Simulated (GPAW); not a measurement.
# BeS (F-43m): the Be K absorption edge, part 2 of 3

What does one-electron theory with a core hole give for the Be K edge of BeS (F-43m)?

GPAW 26.7.0; X-ray absorption from dipole matrix elements to empty bands, plane-wave PAW PBE.

So far. Step 2 (The field without a hole): The mesh shows a gap of 3.20 eV, so the hole is first treated in a charged cell, without the excited electron. Step 3 (Spectrum without a core hole, Be atom 2): Main maxima below 24 eV (height): 3.7 eV (1.74), 5.8 eV (1.38), 8.1 eV (1.26) and 13.2 eV (1.26). A K edge sees empty p states on the absorber.

The database entry behind the starting cell differs from later determinations by our own check (0.1 to 0.3 % short, probably kX units), so it need not match the best structure at ambient conditions.

## Step 5: Spectrum with FCH, Be atom 2

The holes are 6.9 Å apart. In GPAW the data set carries the hole's charge, so charge=0 means a charged cell and charge=-1 a neutral one. The excited electron is left out and a uniform background balances the charge. After the field has converged, empty bands are computed with the density fixed and the dipole matrix elements are summed.

xas.py reads:

```python
import numpy as np
from ase import Atoms
from ase.parallel import parprint, paropen
from gpaw import GPAW, PW, FermiDirac, Mixer, MixerDif, setup_paths
from gpaw.test import gen
setup_paths.insert(0, '.')
gen('Be', name='fch1s', xcname='PBE', corehole=(1, 0, 1), write_xml=True)
from gpaw.mpi import world
world.barrier()

atoms = Atoms('S8Be8',
    cell=[[0, 4.85, 4.85],
     [4.85, 0, 4.85],
     [4.85, 4.85, 0]],
    scaled_positions=[[0.375, 0.375, 0.375],
     [0.375, 0.375, 0.875],
     [0.375, 0.875, 0.375],
     [0.875, 0.375, 0.375],
     [0.375, 0.875, 0.875],
     [0.875, 0.375, 0.875],
     [0.875, 0.875, 0.375],
     [0.875, 0.875, 0.875],
     [0, 0, 0],
     [0, 0, 0.5],
     [0, 0.5, 0],
     [0.5, 0, 0],
     [0, 0.5, 0.5],
     [0.5, 0, 0.5],
     [0.5, 0.5, 0],
     [0.5, 0.5, 0.5]],
    pbc=True)
atoms.calc = calc = GPAW(legacy_gpaw=True, mode=PW(430), xc='PBE', setups={8: 'fch1s'},
    kpts={'size': (3, 3, 3), 'gamma': True}, occupations=FermiDirac(0.02),
    charge=0, mixer=Mixer(0.1, 5, 50), maxiter=150,
    convergence={'density': 0.0001}, txt='scf.txt')
energy = atoms.get_potential_energy() + calc.get_reference_energy()
ef = calc.get_fermi_level()
out = dict(energy=energy, fermi=ef, forces=atoms.get_forces().tolist())
parprint(f'all-electron energy {energy:.4f} eV, Fermi level {ef:.4f} eV')
ev = np.array([[calc.get_eigenvalues(k, s) for k in range(len(calc.get_ibz_k_points()))] for s in range(calc.get_number_of_spins())])
out['homo'], out['lumo'], out['counts'] = ev[ev < ef].max(), ev[ev > ef].min(), sorted(set((ev < ef).sum((0, 2)).tolist()))
out['filled'] = (ev[:, 0] < ef).sum(1).tolist()

from ase.units import Ha
from gpaw.xas import dipole_matrix_elements
nb = int(calc.get_number_of_electrons() / 2) + 138
top, nb = nb, nb + 8 + nb // 12
nscf = calc.fixed_density(kpts={'size': (4, 4, 4), 'gamma': True}, nbands=nb,
    convergence={'bands': top, 'eigenstates': 1e-5}, maxiter=60, txt='nscf.txt')
cell = atoms.cell.array
ops = [cell.T @ U.T @ np.linalg.inv(cell.T) for U in nscf.wfs.kd.symmetry.op_scc]
filled = [32]  # bands filled in the ground state, by spin
E = np.arange(-6, 34, 0.1)
fwhm = np.interp(E, [4, 25], [0.9, 3.5])
Y, X, zero, highest = 0, 0, 1e9, 1e9
for spin in range(nscf.get_number_of_spins()):
    wfs = nscf.wfs
    A = dipole_matrix_elements(wfs.setups[8])
    eps = np.zeros((wfs.kd.nibzkpts, nb))
    d = np.zeros((3, A.shape[1], wfs.kd.nibzkpts, nb), complex)
    for kpt in wfs.kpt_u:
        if kpt.s == spin and 8 in kpt.P_ani:
            eps[kpt.k] = kpt.eps_n * Ha
            d[:, :, kpt.k] = (kpt.weight * wfs.nspins / 2) ** 0.5 * np.inner(A, kpt.P_ani[8])
    world.sum(eps)
    world.sum(d)
    T = np.einsum('amkn,bmkn->abkn', d, d.conj()).real
    T = sum(np.einsum('ai,ijkn,bj->abkn', R, T, R) for R in ops) / len(ops)
    empty = np.ones_like(eps, bool) & (np.arange(nb) >= filled[spin])
    zero, highest = min(zero, eps[empty].min()), min(highest, eps[:, top - 1].min())
    lines = [(eps, T, empty)] if spin == 0 else lines + [(eps, T, empty)]
for eps, T, empty in lines:
    f = np.einsum('aakn->akn', T).reshape(3, -1)
    x = eps.ravel() - zero
    w = np.interp(x, E, fwhm) / 2.35482
    g = np.exp(-0.5 * ((E[:, None] - x) / w) ** 2) / (w * (2 * np.pi) ** 0.5)
    Y = Y + (f * empty.ravel()) @ g.T
    X = X + (f * ~empty.ravel()) @ g.T
out.update(E=E.round(2).tolist(), xas=Y.tolist(), xes=X.tolist(), zero=zero, valid=highest - zero, nk=len(eps), nb=nb)
for i in range(0, len(E), 10):
    parprint(f'{E[i]:7.2f}', *(f'{v:10.3e}' for v in Y[:, i]))
import json
with paropen('out.json', 'w') as f:
    json.dump(out, f)
```

On the command line:

```sh
> OMP_NUM_THREADS=1 mpirun -n 4 gpaw python xas.py
```

Numbers of over 12 decimals in the logs are rounded to 6 here.

What it wrote:

```text
Input parameters:
  convergence: {density: 0.0001}
  kpts: {gamma: True,
         size: (3, 3, 3)}
  maxiter: 150
  mixer: {backend: pulay,
          beta: 0.1,
          method: separate,
          nmaxold: 5,
          weight: 50}
  mode: {ecut: 430.0,
         name: pw}
  occupations: {fixmagmom: False,
                name: fermi-dirac,
                width: 0.02}
  setups: {8: fch1s}
  xc: PBE

Initialize ...

[... PAW data sets ...]

Reference energy: -89918.158956  # eV

Spin-paired calculation

[... convergence settings ...]
Symmetries present (total): 24
  [... symmetry matrices ...]

27 k-points: 3 x 3 x 3 Monkhorst-Pack grid
4 k-points in the irreducible part of the Brillouin zone
       k-points in crystal coordinates                weights
   0:     0.00000000    0.00000000    0.00000000          1/27
   1:     0.33333333    0.33333333   -0.33333333         12/27
   2:     0.33333333    0.33333333    0.00000000          6/27
   3:     0.33333333    0.33333333    0.33333333          8/27

Wave functions: Plane wave expansion
  Cutoff energy: 430.000 eV
  Number of coefficients (min, max): 4609, 4648
  Pulay-stress correction: 0.000000 eV/Ang^3 (de/decut=0.000000)
  Using FFTW library
  Wavefunction extrapolation:
    Improved wavefunction reuse through dual PAW basis

Occupation numbers: Fermi-Dirac:
  width: 0.0200  # eV

Eigensolver
   Davidson(niter=2)

Densities:
  Coarse grid: 35*35*35 grid
  Fine grid: 70*70*70 grid
  Total Charge: 1.000000

Density mixing:
  Method: separate
  Backend: pulay
  Linear mixing parameter: 0.1
  old densities: 5
  Width of damping distribution: 1.1
  Damping of long wavelength oscillations: 50

[... Hamiltonian set-up ...]
Number of atoms: 16
Number of atomic orbitals: 64
Number of bands in calculation: 43
Number of valence electrons: 64
Bands to converge: occupied

... initialized

Initializing position-dependent things.

Density initialized from atomic densities
Creating initial wave functions:
  43 bands from LCAO basis set

                                  S
                          S

                            S
                    S           S

                      Be S
                          S
               Be
                Be S

         Be          Be
             Be

               Be
       Be

Atomic positions and initial magnetic moments

Positions:
   0 S      3.637500    3.637500    3.637500    ( 0.0000,  0.0000,  0.0000)
   1 S      6.062500    6.062500    3.637500    ( 0.0000,  0.0000,  0.0000)
   2 S      6.062500    3.637500    6.062500    ( 0.0000,  0.0000,  0.0000)
   3 S      3.637500    6.062500    6.062500    ( 0.0000,  0.0000,  0.0000)
   4 S      8.487500    6.062500    6.062500    ( 0.0000,  0.0000,  0.0000)
   5 S      6.062500    8.487500    6.062500    ( 0.0000,  0.0000,  0.0000)
   6 S      6.062500    6.062500    8.487500    ( 0.0000,  0.0000,  0.0000)
[...]
13 Be     2.425000    4.850000    2.425000    ( 0.0000,  0.0000,  0.0000)
  14 Be     2.425000    2.425000    4.850000    ( 0.0000,  0.0000,  0.0000)
  15 Be     4.850000    4.850000    4.850000    ( 0.0000,  0.0000,  0.0000)

Unit cell:
           periodic     x           y           z      points  spacing
  1. axis:    yes    0.000000    4.850000    4.850000    35     0.1600
  2. axis:    yes    4.850000    0.000000    4.850000    35     0.1600
  3. axis:    yes    4.850000    4.850000    0.000000    35     0.1600

  Lengths:   6.858936   6.858936   6.858936
  Angles:   60.000000  60.000000  60.000000

Effective grid spacing dv^(1/3) = 0.1746

iter:   1  -100.824398
iter:   2   -98.400712   -1.44  -0.87
iter:   3   -96.676810   -1.46  -0.94
iter:   4   -96.503281   -2.30  -1.13
iter:   5   -96.499360   -2.30  -1.38
iter:   6   -96.479096c  -3.17  -1.96
iter:   7   -96.485167c  -3.66  -2.17
iter:   8   -96.485917c  -3.40  -2.42
iter:   9   -96.483187c  -4.58  -2.50
iter:  10   -96.482864c  -4.18  -2.85
iter:  11   -96.482643c  -5.42  -2.95
iter:  12   -96.482612c  -5.71  -3.45
iter:  13   -96.482603c  -6.59  -3.55
iter:  14   -96.482603c  -6.90  -3.67
iter:  15   -96.482603c  -7.61c -3.73
iter:  16   -96.482602c  -7.14  -3.80
iter:  17   -96.482605c  -6.96  -4.07c
iter:  18   -96.482603c  -7.20  -4.21c
iter:  19   -96.482603c  -7.47c -4.58c

Converged after 19 iterations.

Dipole moment: (27.866207, 27.866207, 27.866207) |e|*Ang

Energy contributions relative to reference atoms: (reference = -89918.158956)

Kinetic:        +59.969829
Potential:      -74.645431
External:        +0.000000
XC:             -81.782881
Entropy (-ST):   -0.000000
Local:           -0.024121
SIC:             +0.000000
--------------------------
Free energy:    -96.482603
Extrapolated:   -96.482603

Showing only first 2 kpts
 Kpt  Band  Eigenvalues  Occupancy
  0    30      4.82006    2.00000
  0    31      4.82006    2.00000
  0    32      7.58335    0.00000
  0    33      7.58335    0.00000

  1    30      3.49517    2.00000
  1    31      4.34546    2.00000
  1    32      8.19638    0.00000
[...]
Fermi level: 5.30818

Gap: 2.763 eV
Transition (v -> c):
  (s=0, k=0, n=31, [0.00, 0.00, 0.00]) -> (s=0, k=0, n=32, [0.00, 0.00, 0.00])
No difference between direct/indirect transitions

Forces in eV/Ang:
  0 S     0.01728    0.01728    0.01728
  1 S    -0.01728   -0.01728    0.01728
  2 S    -0.01728    0.01728   -0.01728
  3 S     0.01728   -0.01728   -0.01728
  4 S     0.82237   -0.82237   -0.82237
  5 S    -0.82237    0.82237   -0.82237
  6 S    -0.82237   -0.82237    0.82237
[...]
13 Be   -0.00000   -0.73671    0.00000
 14 Be    0.00000   -0.00000   -0.73671
 15 Be   -0.00000    0.00000   -0.00000
Scalar-relativistic atomic PBE calculation for Be (Beryllium, Z=4)
Core hole in 1s state (1s occupation: 1.0)
300 radial gridpoints.
|------------------------------------------------|
|------------------------------------------------|
[... the atom generator's iteration count ...]

Energy contributions:
-------------------------
Kinetic:       +9.872940
XC:            -1.612488
Potential:    -18.179277
-------------------------
Total:         -9.918824

state      eigenvalue         ekin         rmax
-----------------------------------------------
1s^1.0 :    -5.560734     7.657285        0.253
2s^2.0 :    -0.663003     1.107828        1.590
2p^0.0 :    -0.516980     0.998110        1.415
-----------------------------------------------
(units: Bohr and Hartree)

Generating PAW setup
Kinetic energy of the core from tauc = 7.658990
Cutoffs:
rc(s)=1.500
rc(p)=1.500
rc(d)=1.500
rc(vbar)=1.350
rc(comp)=1.500
rc(nct)=1.500

Kinetic energy of the core states: 7.657285
Charge: 1.0
Core electrons: 1.0
Valence electrons: 2.0
Pseudo-core charge: 0.040502
Shape function alpha=4.444
Pseudo-electron charge 2.093044
state    eigenvalue         norm
--------------------------------
2s(2) :    -0.663003     1.026271
*s    :     0.336997
2p(0) :    -0.516980     0.948222
*p    :     0.483020
*d    :     0.000000
--------------------------------

Diagonalizing with gridspacing h=0.050

state   all-electron     PAW
-------------------------------
2s:      -0.663003    -0.663196
2p:      -0.516980    -0.517463
*d:                   -0.086591
*f:                   -0.016912
-------------------------------
all-electron energy -90014.6416 eV, Fermi level 5.3082 eV
[...]
31.00  5.645e-04  5.645e-04  5.645e-04
  32.00  5.068e-04  5.068e-04  5.068e-04
  33.00  3.850e-04  3.850e-04  3.850e-04
```

Wall time 56 s (4 MPI ranks of Arm Neoverse V2, shared host); peak memory 0.36 GiB.

The Be K spectrum, Be atom 2, full core hole (charged cell) (energy from the lowest empty level; intensity scaled to a mean of 1 over the first 20 eV):

| E (eV) | intensity |
| --- | --- |
| -2.0 | 0.00 |
| -1.5 | 0.00 |
| -1.0 | 0.01 |
| -0.5 | 0.22 |
| 0.0 | 1.30 |
| 0.5 | 2.39 |
| 1.0 | 2.04 |
| 1.5 | 2.53 |
| 2.0 | 3.04 |
| 2.5 | 2.68 |
| 3.0 | 1.85 |
| 3.5 | 1.18 |
| 4.0 | 0.86 |
| 4.5 | 0.66 |
| 5.0 | 0.58 |
| 5.5 | 0.65 |
| 6.0 | 0.74 |
| 6.5 | 0.86 |
| 7.0 | 0.99 |
| 7.5 | 0.87 |
| 8.0 | 0.64 |
| 8.5 | 0.52 |
| 9.0 | 0.60 |
| 9.5 | 0.88 |
| 10.0 | 1.18 |
| 10.5 | 1.31 |
| 11.0 | 1.19 |
| 11.5 | 0.94 |
| 12.0 | 0.71 |
| 12.5 | 0.61 |
| 13.0 | 0.60 |
| 13.5 | 0.64 |
| 14.0 | 0.70 |
| 14.5 | 0.74 |
| 15.0 | 0.76 |
| 15.5 | 0.76 |
| 16.0 | 0.73 |
| 16.5 | 0.67 |
| 17.0 | 0.59 |
| 17.5 | 0.53 |
| 18.0 | 0.48 |
| 18.5 | 0.44 |
| 19.0 | 0.42 |
| 19.5 | 0.41 |
| 20.0 | 0.41 |
| 20.5 | 0.40 |
| 21.0 | 0.40 |
| 21.5 | 0.40 |
| 22.0 | 0.41 |
| 22.5 | 0.42 |
| 23.0 | 0.43 |
| 23.5 | 0.44 |
| 24.0 | 0.46 |
| 24.5 | 0.47 |
| 25.0 | 0.49 |
| 25.5 | 0.50 |
| 26.0 | 0.50 |
| 26.5 | 0.50 |
| 27.0 | 0.48 |
| 27.5 | 0.47 |

Main maxima below 24 eV (height): 0.5 eV (2.39), 2.0 eV (3.04), 7.0 eV (0.99), 10.5 eV (1.31) and 15.2 eV (0.77). 

The hole costs E(hole) − E(ground) = 111.11 eV, and the lowest empty level of the hole cell on the spectrum's mesh lies at 7.58 eV, which puts the zero at 118.70 eV. One term is added: -4.47 eV, since the hole is spin-paired here and a spin-polarised one costs that much less in the free atom (computed apart). The photon energy is then 114.23 eV. The tabulated edge of the element is 111.5 eV. The functional and the charged cell's background leave an error of a few eV in such absolute values.

## Step 6: Spectrum with XCH, Be atom 2

The holes are 6.9 Å apart. In GPAW the data set carries the hole's charge, so charge=0 means a charged cell and charge=-1 a neutral one. The excited electron is kept in the cell, where it fills the lowest empty states and screens the hole. After the field has converged, empty bands are computed with the density fixed and the dipole matrix elements are summed.

Changed against the first core-hole run: core hole to XCH, with the smearing that suits a partly filled band.

Changes to xas.py since step 5:

```diff
@@ -32,4 +32,4 @@
 atoms.calc = calc = GPAW(legacy_gpaw=True, mode=PW(430), xc='PBE', setups={8: 'fch1s'},
-    kpts={'size': (3, 3, 3), 'gamma': True}, occupations=FermiDirac(0.02),
-    charge=0, mixer=Mixer(0.1, 5, 50), maxiter=150,
+    kpts={'size': (3, 3, 3), 'gamma': True}, occupations=FermiDirac(0.04),
+    charge=-1, mixer=Mixer(0.1, 5, 50), maxiter=150,
     convergence={'density': 0.0001}, txt='scf.txt')
```

What it wrote:

```text
Input parameters:
  charge: -1
  convergence: {density: 0.0001}
  kpts: {gamma: True,
         size: (3, 3, 3)}
  maxiter: 150
  mixer: {backend: pulay,
          beta: 0.1,
          method: separate,
          nmaxold: 5,
          weight: 50}
  mode: {ecut: 430.0,
         name: pw}
  occupations: {fixmagmom: False,
                name: fermi-dirac,
                width: 0.04}
  setups: {8: fch1s}
  xc: PBE

[...]
*p    :     0.483020
*d    :     0.000000
--------------------------------

Diagonalizing with gridspacing h=0.050

state   all-electron     PAW
-------------------------------
2s:      -0.663003    -0.663196
2p:      -0.516980    -0.517463
*d:                   -0.086591
*f:                   -0.016912
-------------------------------
all-electron energy -90006.8448 eV, Fermi level 8.0090 eV
[...]
32.00  5.278e-04  5.278e-04  5.278e-04
  33.00  4.062e-04  4.062e-04  4.062e-04
[key lines of the parts left out:]
Converged after 17 iterations.
Dipole moment: (27.684499, 27.684499, 27.684499) |e|*Ang
Free energy:    -88.699391
Fermi level: 8.00904
```

Elapsed: 56 s, on 4 MPI ranks; peak memory 0.37 GiB.

```csv
E (eV),first run,this run
-2.0,0.00,0.00
-1.0,0.01,0.00
0.0,1.30,0.52
1.0,2.04,1.96
2.0,3.04,2.55
3.0,1.85,2.40
4.0,0.86,1.07
5.0,0.58,0.66
6.0,0.74,0.73
7.0,0.99,1.02
8.0,0.64,0.73
9.0,0.60,0.55
10.0,1.18,1.09
11.0,1.19,1.28
12.0,0.71,0.86
13.0,0.60,0.68
14.0,0.70,0.69
15.0,0.76,0.72
16.0,0.73,0.73
17.0,0.59,0.64
18.0,0.48,0.52
19.0,0.42,0.46
20.0,0.41,0.42
21.0,0.40,0.41
22.0,0.41,0.41
23.0,0.43,0.43
24.0,0.46,0.46
25.0,0.49,0.50
26.0,0.50,0.52
27.0,0.48,0.50
```

The scaled spectrum changes by 21 % r.m.s. A shift of +0.4 eV leaves 9 %. The highest intensity below 16 eV goes from 2.0 eV (3.04) to 2.5 eV (2.86).

The photon energy of the zero moves by +0.21 eV.

## Step 7: Spectrum with HCH, Be atom 2

The holes are 6.9 Å apart. The data set carries half a charge, which charge=0 leaves uncompensated but for the background. Half a hole is Slater's transition state, a compromise that weakens the attraction. After the field has converged, empty bands are computed with the density fixed and the dipole matrix elements are summed.

Changed against the first core-hole run: core hole from full to half.

Changes to xas.py since step 6:

```diff
@@ -6,3 +6,3 @@
 setup_paths.insert(0, '.')
-gen('Be', name='fch1s', xcname='PBE', corehole=(1, 0, 1), write_xml=True)
+gen('Be', name='hch1s', xcname='PBE', corehole=(1, 0, 0.5), write_xml=True)
 from gpaw.mpi import world
@@ -31,5 +31,5 @@
     pbc=True)
-atoms.calc = calc = GPAW(legacy_gpaw=True, mode=PW(430), xc='PBE', setups={8: 'fch1s'},
-    kpts={'size': (3, 3, 3), 'gamma': True}, occupations=FermiDirac(0.04),
-    charge=-1, mixer=Mixer(0.1, 5, 50), maxiter=150,
+atoms.calc = calc = GPAW(legacy_gpaw=True, mode=PW(430), xc='PBE', setups={8: 'hch1s'},
+    kpts={'size': (3, 3, 3), 'gamma': True}, occupations=FermiDirac(0.02),
+    charge=0, mixer=Mixer(0.1, 5, 50), maxiter=150,
     convergence={'density': 0.0001}, txt='scf.txt')
```

What it wrote:

```text
Input parameters:
  convergence: {density: 0.0001}
  kpts: {gamma: True,
         size: (3, 3, 3)}
  maxiter: 150
  mixer: {backend: pulay,
          beta: 0.1,
          method: separate,
          nmaxold: 5,
          weight: 50}
  mode: {ecut: 430.0,
         name: pw}
  occupations: {fixmagmom: False,
                name: fermi-dirac,
                width: 0.02}
  setups: {8: hch1s}
  xc: PBE

Initialize ...

[...]
*p    :     0.736998
*d    :     0.000000
--------------------------------

Diagonalizing with gridspacing h=0.050

state   all-electron     PAW
-------------------------------
2s:      -0.412189    -0.412313
2p:      -0.263002    -0.263251
*d:                   -0.012465
*f:                    0.030619
-------------------------------
all-electron energy -90074.3542 eV, Fermi level 5.8033 eV
[...]
32.00  6.703e-04  6.703e-04  6.703e-04
  33.00  5.253e-04  5.253e-04  5.253e-04
[key lines of the parts left out:]
Converged after 19 iterations.
Dipole moment: (27.455426, 27.455426, 27.455426) |e|*Ang
Free energy:    -86.404063
Fermi level: 5.80328
```

Run time: 57 s. Hardware: 4 MPI ranks; peak memory 0.37 GiB.

```csv
E (eV),first run,this run
-2.0,0.00,0.00
-1.0,0.01,0.00
0.0,1.30,0.13
1.0,2.04,1.18
2.0,3.04,1.75
3.0,1.85,2.14
4.0,0.86,1.55
5.0,0.58,0.92
6.0,0.74,0.78
7.0,0.99,1.01
8.0,0.64,0.96
9.0,0.60,0.54
10.0,1.18,0.89
11.0,1.19,1.32
12.0,0.71,1.13
13.0,0.60,0.90
14.0,0.70,0.84
15.0,0.76,0.83
16.0,0.73,0.85
17.0,0.59,0.79
18.0,0.48,0.67
19.0,0.42,0.59
20.0,0.41,0.53
21.0,0.40,0.47
22.0,0.41,0.45
23.0,0.43,0.46
24.0,0.46,0.49
25.0,0.49,0.54
26.0,0.50,0.57
27.0,0.48,0.56
```

The scaled spectrum changes by 44 % r.m.s. A shift of +1.0 eV leaves 25 %. The highest intensity below 16 eV goes from 2.0 eV (3.04) to 3.0 eV (2.14).

## Step 8: Cell without a hole, the energy reference

The cell and mesh change for the next run, so it gets a reference energy of its own.

scf.py reads:

```python
import numpy as np
from ase import Atoms
from ase.parallel import parprint, paropen
from gpaw import GPAW, PW, FermiDirac, Mixer, MixerDif, setup_paths
from gpaw.test import gen
setup_paths.insert(0, '.')
gen('Be', name='nch1s', xcname='PBE', corehole=(1, 0, 0), write_xml=True)
from gpaw.mpi import world
world.barrier()

atoms = Atoms('SBe',
    cell=[[0, 2.425, 2.425],
     [2.425, 0, 2.425],
     [2.425, 2.425, 0]],
    scaled_positions=[[0.75, 0.75, 0.75],
     [0, 0, 0]],
    pbc=True)
atoms.calc = calc = GPAW(legacy_gpaw=True, mode=PW(430), xc='PBE', setups={1: 'nch1s'},
    kpts={'size': (6, 6, 6), 'gamma': True}, occupations=FermiDirac(0.02),
    charge=0, mixer=Mixer(0.1, 5, 50), maxiter=150,
    convergence={'density': 0.0001}, txt='scf.txt')
energy = atoms.get_potential_energy() + calc.get_reference_energy()
ef = calc.get_fermi_level()
out = dict(energy=energy, fermi=ef, forces=atoms.get_forces().tolist())
parprint(f'all-electron energy {energy:.4f} eV, Fermi level {ef:.4f} eV')
ev = np.array([[calc.get_eigenvalues(k, s) for k in range(len(calc.get_ibz_k_points()))] for s in range(calc.get_number_of_spins())])
out['homo'], out['lumo'], out['counts'] = ev[ev < ef].max(), ev[ev > ef].min(), sorted(set((ev < ef).sum((0, 2)).tolist()))
out['filled'] = (ev[:, 0] < ef).sum(1).tolist()
import json
with paropen('out.json', 'w') as f:
    json.dump(out, f)
```

On the command line:

```sh
> OMP_NUM_THREADS=1 mpirun -n 4 gpaw python scf.py
```

What it wrote:

```text
Input parameters:
  convergence: {density: 0.0001}
  kpts: {gamma: True,
         size: (6, 6, 6)}
  maxiter: 150
  mixer: {backend: pulay,
          beta: 0.1,
          method: separate,
          nmaxold: 5,
          weight: 50}
  mode: {ecut: 430.0,
         name: pw}
  occupations: {fixmagmom: False,
                name: fermi-dirac,
                width: 0.02}
  setups: {1: nch1s}
  xc: PBE

Initialize ...

[...]
--------------------------------
2s(2) :    -0.206149     0.997817
*s    :     0.793851
2p(0) :    -0.074159     0.989811
*p    :     0.925841
*d    :     0.000000
--------------------------------

Diagonalizing with gridspacing h=0.050

state   all-electron     PAW
-------------------------------
2s:      -0.206149    -0.206219
2p:      -0.074159    -0.074241
*d:                    0.039245
*f:                    0.071379
-------------------------------
all-electron energy -11265.7520 eV, Fermi level 5.7773 eV
[key lines of the parts left out:]
Converged after 11 iterations.
Dipole moment: (3.388534, 3.388534, 3.388534) |e|*Ang
Free energy:     -9.947069
Fermi level: 5.77731
```

It took 2.7 s on 4 MPI ranks; peak memory 0.15 GiB; 10 s of CPU time.

(Part 2 of 3 ends here.)

[Banner, clock and machine lines of the logs are left out without a mark of their own.]

[Logs are printed without paths, hosts, clocks, repeated set-up lines and the standing remarks that a program may print on its own settings, such as how far it seeks lower states.]

[Hosts, paths, dates, database ids (printed as entryN), source tags and the programs' standing remarks are cut or masked in the printed files.]

[Lists of maxima count a maximum above −3 eV only where it reaches 4 % of the highest in the window and stands out from its surroundings by 2 % of it (1.5 % where it reaches 55 %); shoulders and weaker maxima are passed over, and of the rest the first, up to two pre-edge ones and the few strongest are named.]
